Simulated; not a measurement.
**Two states of K₂LaMoF₆**

```xyz
10
Lattice="6.0906 0.0000 0.0000 3.1975 5.0316 0.0000 0.0000 0.0000 13.5600" Properties=species:S:1:pos:R:3 pbc="T T T"
K     2.7224    1.4032    0.5786
K     9.0335    4.7691    3.2575
La    6.0657    3.2254    1.7124
F     4.3757    4.2069    0.5498
F     4.2379    2.3333    3.1690
F     7.3090    2.2429    3.1090
F     7.6498    4.1089    0.5278
F     5.9047    1.4428    0.7585
F     2.7195    0.1826    3.2088
Mo    2.9767    1.7653    4.4522
```

The numbers come from plane-wave PAW DFT: r2SCAN, with U = 4.73 eV and J = 0.63 eV on Mo d (atomic projectors), 500 eV, 4×4×1 Γ-centred k points, fermi-dirac occupations (width 0.1 eV). Nothing was relaxed.

State A: no moments (no spin polarisation). State B: Mo10 up (collinear spin).

Problem. Which state is lower, and how do they differ?

Solution. State B is lower by 320.2 meV an atom at zero smearing; in free energy at this smearing B lies -317.1 meV an atom from A.

| state | free energy (meV/atom) | largest moment in a small sphere (μB) | net moment (μB/cell) | gap on mesh (eV) | pressure (GPa) | largest force (eV/Å) |
| --- | --- | --- | --- | --- | --- | --- |
| A | 317.1 | 0.00 | 0.00 | metal | 3.8 | 4.61 |
| B | 0.0 | 1.87 | 5.00 | 0.86 | 4.5 | 5.08 |

Origin: a slab in vacuum, so it need not be a known compound. Caveats: the exchange-correlation potential is rough where the density is thin; atoms or cell far from equilibrium; stress is the mean over slab and vacuum; odd electron count without spin polarisation, so a magnetic state may lie lower; the k mesh is coarse if the cell is a metal.

Run times: of two timed runs behind this (inputs of 10 atoms), the shorter needed 72 s of wall time and the longer 92 s, on 2 threads (processor not recorded). The program was a development build.
